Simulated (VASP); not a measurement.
# SnSe, relaxation of the cell: which settings are enough?

SnSe, P1 (no. 1), 2 atoms in the cell. PBE, relaxation of the cell; PAW potentials Sn_d, Se (PBE set). VASP 6.6.1.

Wanted: cell lengths a, b, c within 0.2 %; volume within 0.4 %.

Cell lengths a, b, c: deviations are given in % of the longest one.

The series start from Relaxations run in a row: 2; Cutoff ENCUT (eV): 350; Force threshold EDIFFG (eV/Å): -0.01; Relaxation method: conjugate gradient, POTIM 0.5; Precision mode: Accurate. Each series keeps the choices made before it, and each single choice may use up half of a tolerance. Times cover all steps of a run.

## Relaxations run in a row

| Relaxations run in a row | Cell lengths a, b, c, largest deviation against the largest value | Volume (Å³/atom) |
|---|---|---|
| 1 | 0.07 % | 27.56 |
| 2 | 0 % | 27.51 |
| 3 (reference) | 0 % | 27.51 |

Chosen: 1, the loosest value from which every tighter one stays within half of the tolerance.

## Cutoff ENCUT (eV)

| Cutoff ENCUT (eV) | Cell lengths a, b, c, largest deviation against the largest value | Volume (Å³/atom) | Time (s) |
|---|---|---|---|
| 200 | 2.2 % | 25.97 | 47 |
| 250 | 0.018 % | 27.63 | 34 |
| 300 | 0.18 % | 27.49 | 61 |
| 350 | 0.11 % | 27.56 | 72 |
| 400 | 0.0084 % | 27.64 | 77 |
| 450 | 0.011 % | 27.65 | 83 |
| 500 (reference) | 0 % | 27.64 | 66 |

Chosen: 400.

## Force threshold EDIFFG (eV/Å)

| Force threshold EDIFFG (eV/Å) | Cell lengths a, b, c, largest deviation against the largest value | Volume (Å³/atom) | Time (s) |
|---|---|---|---|
| -0.05 | 0.46 % | 27.62 | 37 |
| -0.02 | 0.34 % | 27.66 | 49 |
| -0.01 | 0.01 % | 27.64 | 77 |
| -0.005 | 0.01 % | 27.64 | 66 |
| -0.002 (reference) | 0 % | 27.64 | 70 |

Chosen: -0.01.

The chosen run and the next tighter one took the same steps, so the threshold itself isn't tested here.

## Relaxation method

| Relaxation method | Cell lengths a, b, c, largest deviation against the largest value | Volume (Å³/atom) | Time (s) |
|---|---|---|---|
| conjugate gradient, POTIM 0.5 | 0 % | 27.64 | 77 |
| conjugate gradient, POTIM 0.2 | 0.032 % | 27.66 | 59 |
| conjugate gradient, POTIM 1.0 | 0.027 % | 27.63 | 72 |
| quasi-Newton, POTIM 0.5 | 0.024 % | 27.64 | 54 |
| quasi-Newton, POTIM 0.5, at least 5 electronic steps | 0.024 % | 27.64 | 57 |
| velocity quench, POTIM 0.1 | 0.17 % | 27.66 | 80 |

Chosen: quasi-Newton, POTIM 0.5; it saves 23.1 s of 77.

## Precision mode

| Precision mode | Cell lengths a, b, c, largest deviation against the largest value | Volume (Å³/atom) | Time (s) |
|---|---|---|---|
| Accurate | 0 % | 27.64 | 54 |
| Normal | 0.0021 % | 27.64 | 32 |
| High | 0.0047 % | 27.64 | 48 |

Chosen: Normal, the fastest of those that stay within half of the tolerance.

## All choices together

| Input | Cell lengths a, b, c, largest deviation against the largest value | Volume (Å³/atom) | Time (s) |
|---|---|---|---|
| EDIFF and PREC left to the program (naive) | 0.12 % | 27.55 | 32 |
| chosen settings | 0.029 % | 27.64 | 32 |
| reference settings throughout | 0 % | 27.64 | 113 |

The tolerance is met.

Values of the reference run: Cell lengths a, b, c: 4.275, 4.276, 4.276 Å.

## The input

INCAR.step1:
```
ALGO = Normal ; EDIFF = 1E-7
EDIFFG = -0.01 ; ENCUT = 400
IBRION = 1 ; ISIF = 3
ISMEAR = 0 ; KPAR = 4
LASPH = T ; LCHARG = F
LREAL = F ; LWAVE = F
NELM = 100 ; NSW = 60
POTIM = 0.5 ; PREC = Normal
SIGMA = 0.05
```

INCAR.step2, as INCAR.step1 but for:
```
- EDIFFG = -0.01
- IBRION = 1
- ISIF = 3
- NSW = 60
- POTIM = 0.5
+ ISIF = 2
+ NSW = 0
```

KPOINTS:
```
k-points
0
Gamma
  6 6 6
```

POSCAR.step1:
```
SnSe
1.0
   -0.0126700000      3.1212980000      3.1013820000
    3.0779590000      0.0100530000      3.0786580000
    3.0728950000      3.0935100000      0.0151180000
Sn Se
1 1
Direct
   -0.0053180000      0.0046510000      0.0048360000
    0.5053180000      0.4953490000      0.4951640000
```

POSCAR.step2:
```
SnSe
1.0
   -0.0012896513      3.0234842902      3.0236963321
    3.0249019113      0.0003540828      3.0220391183
    3.0246244192      3.0216497724      0.0006581807
Sn Se
1 1
Direct
    0.9942208482      0.0050305444      0.0051696409
    0.5057791518      0.4949694556      0.4948303591
```

Commands (each step's output is kept before the next begins):
```
cat potpaw_PBE.64/Sn_d/POTCAR potpaw_PBE.64/Se/POTCAR > POTCAR
cp INCAR.step1 INCAR
cp POSCAR.step1 POSCAR
mpirun -np 4 vasp_std > vasp.out
cp CONTCAR POSCAR
cp INCAR.step2 INCAR
cp POSCAR.step2 POSCAR
mpirun -np 4 vasp_std > vasp.out
```

The naive input happens to agree within the tolerance here, in 32 s.

Limits: the start was distorted on purpose (volume up by 6 %, random strain, atoms moved at random), so the space group given is the start's and not the crystal's.

The chosen input took VASP 6.6.1 32 s on 4 cores (Intel Xeon Platinum 8488C (Sapphire Rapids)), a shared host.

## An input that fails: cell relaxed at a low cutoff (with PREC = Low)

It runs to its end, but against the unchanged starting input it is off by 3.7 % in the cell lengths a, b, c, 10 % in the volume.

Changes against the starting input:
```
(all steps)
- PREC = Accurate
- ENCUT = 350
+ PREC = Low
+ ENCUT = 200
(POSCAR.step3)
-   -0.0008168760      3.0183884907      3.0184271680
-    3.0203337348      0.0000381349      3.0175555234
-    3.0201833877      3.0174788262      0.0002191968
+   -0.0046482737      2.9188299947      2.9189109621
+    2.9083676140      0.0051447390      2.9090667250
+    2.9065033199      2.9072416607      0.0070516083
-    0.9943376133      0.0049288923      0.0050673904
-    0.5056623867      0.4950711077      0.4949326096
+    0.0000808064      0.9999180639      0.9999169110
+    0.4999191936      0.5000819361      0.5000830890
```
